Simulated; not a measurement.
Theory: DFT PBE, scalar-relativistic, plane waves, PAW. All cells share a 420 eV cutoff and Γ-centred k meshes spaced at most about 0.3 Å⁻¹ (about 0.25 or finer for metals, 2π included). No spin polarisation.

Temperature and zero-point effects are left out.

Two forms of Al4Pt were relaxed alike.

A.

```xyz
5
Lattice="4.7821 0.0000 0.0000 0.0000 4.7821 0.0000 0.0000 0.0000 4.7821" Properties=species:S:1:pos:R:3 pbc="T T T"
Al    0.0000    2.3911    2.3911
Al    2.3911    2.3911    0.0000
Al    2.3911    0.0000    2.3911
Al    0.0000    0.0000    0.0000
Pt    2.3911    2.3911    2.3911
```

B.

```xyz
5
Lattice="4.2954 0.0000 0.0000 -2.1477 3.7200 0.0000 0.0000 0.0000 5.4552" Properties=species:S:1:pos:R:3 pbc="T T T"
Al    0.0000    2.4800    1.2879
Al    0.0000    2.4800    4.1673
Al    2.1477    1.2400    0.0000
Al    0.0000    0.0000    2.7276
Pt    2.1477    1.2400    2.7276
```

Question: Which form is favoured at zero pressure, and by what margin per atom?

Answer: B is lower, by 268 meV/atom. A has space group Pm-3m (No. 221), 21.9 Å³/atom and no gap on its mesh; B has space group P-6m2 (No. 187), 17.4 Å³/atom and no gap. Counting all near atoms (those within 1.25 times the shortest distance at each site; a plus sign parts nearer from farther groups; a slash parts the counts of unlike sites), A has Al 2/12+8, Pt 6 and B has Al 8/3+6/11, Pt 11. The denser one is the lower, and pressure would at first widen the difference. In A, Al on a site of symmetry 4/mmm is surrounded by 2 Pt at 2.39 Å and 12 Al at 3.38 Å; Al on a site of symmetry m-3m is surrounded by 12 Al at 3.38 Å; Pt is surrounded by 6 Al at 2.39 Å. In B, Al on a site of symmetry 3m is surrounded by 1 Al at 2.58 Å, 7 Al at 2.79–2.88 Å and 3 Pt at 2.87 Å; Al on a site of symmetry -6m2 has 2 Pt at 2.73 Å and 6 Al at 2.79 Å; around Pt lie 3 Al at 2.48 Å and 8 Al at 2.73–2.87 Å; 1 more site not described. Both come from invented guesses.

These runs have no spin–orbit coupling, which can matter for Pt. Cells relaxed within their symmetry can be saddle points.
